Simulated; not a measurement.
Input and command of a calculation (plane waves; scalar-relativistic PAW potentials unless the input names others):

```yaml
crystal:
  lattice:
    - [2.09250219, 1.2081067, 3.2738589]
    - [-2.09250219, 1.2081067, 3.2738589]
    - [0.0, -2.41621341, 3.2738589]
  atoms:
    - { symbol: Nb, position: [0.0, 0.0, 0.0] }
    - { symbol: Si, position: [0.5, 0.0, 0.0] }
    - { symbol: Si, position: [0.0, 0.5, 0.0] }
    - { symbol: Si, position: [0.0, 0.0, 0.5] }
basis:
  ecutwfc: 420
kpoints:
  mp_grid: { grid: [12, 12, 12] }
hamiltonian:
  xc: pbe
scf:
  occupations: { method: gaussian, width: 0.1 }
  max_iter: 60
output:
  forces: true
  eigenvalues: true
  stress: true
```

```bash
dft run input.yaml --threads 1 --pin off --max-ram 2560MiB --backend cpu --events-out ev --progress --plain --runs-dir out
```

Abridged log:
```
Pseudopotentials: kind: paw
Pseudopotential: Nb, paw, valence charge 13, recommended cutoff 420 eV (normal)
Pseudopotential: Si, paw, valence charge 4, recommended cutoff 420 eV (normal)
Functional definition: PBE
Crystal: 4 atoms, lattice volume = 49.657 Å³
Basis set: ecut = 420 eV, 947 PW (Γ), exchange–correlation on 60×60×60 points (8 copies of the dense FFT grid, shifted against one another)
Bands: 17, of which v1, the nominal top of the filled ones, is band 13 counted from 1 (12 counted from 0)
Symmetry: 12 space group operations
Space group: R-3m (ITA 166), of the structure as read, at distance tolerance 3.7e-5 Å
k-points: 189 of 1728
Initial density: superposition of atomic densities (neutral atoms: chi_scale 0, normalization atom), corrected by the library's trained network
Initial wavefunctions: pseudopotential atomic-orbital guess
Functional: x = pbe(κ = 0.804, μ = 0.21951497), c = pbe(β = 0.06672455)
SCF iter   1: F=—  HF=-6442.182909 eV  |F-HF|=—  |Δ(HF+E_count)|=         —  Δρ=2.37e-2  dr2=3.37e-1  ethr=1.77e-3  ⟨swp⟩=6.5  Hψ=20391  notcnv=0
SCF iter   2: F=—  HF=-6442.099786 eV  |F-HF|=—  |Δ(HF+E_count)|=   8.31e-2  Δρ=1.28e-2  dr2=9.44e-2  ethr=1.35e-3  ⟨swp⟩=2.0  Hψ=5319  notcnv=0  defer=25
SCF iter   3: F=—  HF=-6442.071012 eV  |F-HF|=—  |Δ(HF+E_count)|=   2.88e-2  Δρ=2.02e-3  dr2=3.13e-3  ethr=3.77e-4  ⟨swp⟩=2.8  Hψ=6078  notcnv=0  defer=26
SCF iter   4: F=—  HF=-6442.070422 eV  |F-HF|=—  |Δ(HF+E_count)|=   5.91e-4  Δρ=7.33e-4  dr2=4.50e-4  ethr=1.25e-5  ⟨swp⟩=2.5  Hψ=4777  notcnv=0  defer=26
SCF iter   5: F=—  HF=-6442.070408 eV  |F-HF|=—  |Δ(HF+E_count)|=   1.40e-5  Δρ=2.21e-4  dr2=3.46e-5  ethr=1.80e-6  ⟨swp⟩=2.4  Hψ=4738  notcnv=0  defer=26
SCF iter   6: F=—  HF=-6442.070414 eV  |F-HF|=—  |Δ(HF+E_count)|=   5.86e-6  Δρ=4.58e-5  dr2=9.45e-7  ethr=1.38e-7  ⟨swp⟩=2.0  Hψ=4572  notcnv=0  defer=26
SCF iter   7: F=-6442.070414 eV  HF=-6442.070414 eV  |F-HF|=1.72e-9  |Δ(HF+E_count)|=   6.26e-7  Δρ=7.69e-6  dr2=3.06e-8  ethr=4.00e-10  ⟨swp⟩=8.0  Hψ=17220  notcnv=0
SCF 1 converged in 7 iterations: F = -6442.070414 eV  dr2 = 3.06e-8
SCF converged after 7 iterations
Free energy (F): -6442.070414 eV
Harris-Foulkes:  -6442.070414 eV  (|F-HF|=1.72e-9)
Internal energy: -6442.059847 eV  (E = F + TS)
E sigma→0 (E₀):  -6442.065131 eV
Entropy (-TS):   -0.010567 eV (-2.642 meV/atom)
Fermi energy:    15.122280 eV
--- Forces (eV/Å), atoms counted from 1 ---
  atom   1  Nb     0.00000000     0.00000000     0.00000000
  atom   2  Si     0.00000000     0.00000000     0.00000000
  atom   3  Si     0.00000000     0.00000000     0.00000000
  atom   4  Si     0.00000000     0.00000000     0.00000000
--- Stress (GPa, compression-positive) ---
      147.333673       0.000000       0.000000
        0.000000     147.333673       0.000000
        0.000000       0.000000     204.260364
  P = ⅓ Tr σ = 166.3092 GPa (1663.092 kbar)
```

Question: The run was meant for a cell not far from equilibrium. Find the fault.

Answer: The fault is a lattice far too small (lattice vectors times 0.800). Setting it back cures it. The run converged all the same, with an energy at zero smearing 3.7 eV/atom above the reference's, pressure 166.31 GPa, largest force 0.000 eV/Å, no gap on the mesh, so convergence alone doesn't show that an input is right. A reference run of the cell with lattice vectors 2.6156 1.5101 4.0923; -2.6156 1.5101 4.0923; 0.0000 -3.0203 4.0923 Å and the atoms in their places converged, and the end of its own relaxation has pressure -0.01 GPa, largest force 0.000 eV/Å, no gap on the mesh.

Time: 8.6 s on 1 thread of Intel(R) Xeon(R) Platinum 8488C (Sapphire Rapids), with other jobs on the host, peak memory 0.45 GiB.